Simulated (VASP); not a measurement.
Cd2TeO:

```
Cd Te O
1.0
     6.84000    0.00000    0.00000
     0.00000    8.07000    0.00000
     0.00000    0.00000    6.34000
Cd Te O
8 4 4
Cartesian
  0.6389 5.1551 2.4897
  3.8967 3.1304 2.3509
  4.0589 6.9499 2.4897
  0.4767 0.9046 2.3509
  6.2011 2.9149 5.6597
  2.9433 4.9396 5.5209
  2.7811 1.1201 5.6597
  6.3633 7.1654 5.5209
  6.2976 3.0125 3.1294
  2.8776 1.0225 3.1294
  3.9624 7.0475 6.2994
  0.5424 5.0575 6.2994
  2.8584 5.0542 3.1700
  6.2784 7.0508 3.1700
  3.9816 3.0158 0.0000
  0.5616 1.0192 0.0000
```

The cell was built by a generator and needn't be a form met in nature.

| Item | Value |
| --- | --- |
| Program | VASP 6.6.1 |
| Task | relaxation of cell and atoms |
| Functional | PBE |
| Potentials or basis | VASP PAW PBE potentials, release 64 (Cd, Te, O) |
| Cutoff | 520 eV |
| k mesh | 2 × 2 × 2 |
| Occupations | gaussian, width 0.15 eV |
| Spin | no spin polarisation |

At the start: pressure 15.0 GPa; volume 21.87 Å³/atom.

Problem. Where does the relaxation end?

Solution. Over 18 steps the energy falls by 412.6 meV/atom and the volume is 24.77 Å³/atom (+13.2 %); space group Pna2_1 (No. 33, to 0.05 Å).

Step by step:
```csv
step,energy change (eV),largest force (eV/Å),pressure (GPa),volume (Å³)
1,0.0000,3.9717,15.04,349.96
2,-4.1480,0.8001,-6.13,464.59
3,-4.7527,1.3147,-2.49,427.05
4,-5.6173,1.0018,-1.54,412.43
5,-6.3033,0.4075,2.72,380.68
6,-6.3299,0.4432,1.89,386.05
7,-6.4908,0.1542,-0.48,400.15
8,-6.4909,0.1586,-0.42,399.53
9,-6.5137,0.1309,-0.01,397.16
10,-6.5198,0.1527,0.24,395.48
11,-6.5447,0.1370,0.04,396.67
12,-6.5731,0.1473,-0.40,399.83
13,-6.5882,0.1150,-0.20,398.09
14,-6.5940,0.0986,-0.05,396.91
15,-6.5960,0.0914,0.34,394.55
16,-6.5968,0.0958,0.17,395.60
17,-6.5969,0.0895,0.14,395.34
18,-6.6020,0.0667,0.06,396.29
```

Final structure:
```yaml
crystal:
  lattice:
    - [7.14643, 0.00000, 0.00000]
    - [0.00000, 8.25135, 0.00000]
    - [0.00000, 0.00000, 6.72050]
  atoms:
    - { symbol: Cd, position: [0.13137, 0.66206, 0.42955] }
    - { symbol: Cd, position: [0.54108, 0.41945, 0.32442] }
    - { symbol: Cd, position: [0.63137, 0.83794, 0.42955] }
    - { symbol: Cd, position: [0.04108, 0.08055, 0.32442] }
    - { symbol: Cd, position: [0.86863, 0.33794, 0.92955] }
    - { symbol: Cd, position: [0.45892, 0.58055, 0.82442] }
    - { symbol: Cd, position: [0.36863, 0.16206, 0.92955] }
    - { symbol: Cd, position: [0.95892, 0.91945, 0.82442] }
    - { symbol: Te, position: [0.90185, 0.37674, 0.50306] }
    - { symbol: Te, position: [0.40185, 0.12326, 0.50306] }
    - { symbol: Te, position: [0.59815, 0.87674, 0.00306] }
    - { symbol: Te, position: [0.09815, 0.62326, 0.00306] }
    - { symbol: O, position: [0.43723, 0.63019, 0.50007] }
    - { symbol: O, position: [0.93723, 0.86981, 0.50007] }
    - { symbol: O, position: [0.56277, 0.36981, 0.00007] }
    - { symbol: O, position: [0.06277, 0.13019, 0.00007] }
```

Caveat: the k mesh is coarse (spacing up to 0.50 Å⁻¹), so the values aren't converged.

The PBE cell relaxation behind this (16 atoms in its input) took 10 min (wall time) on 2 MPI ranks of Intel Xeon Platinum 8259CL (Skylake/Cascade Lake). The command was `mpirun -np 2 vasp_std > vasp.out`. The host was shared with other jobs, which can slow a run.
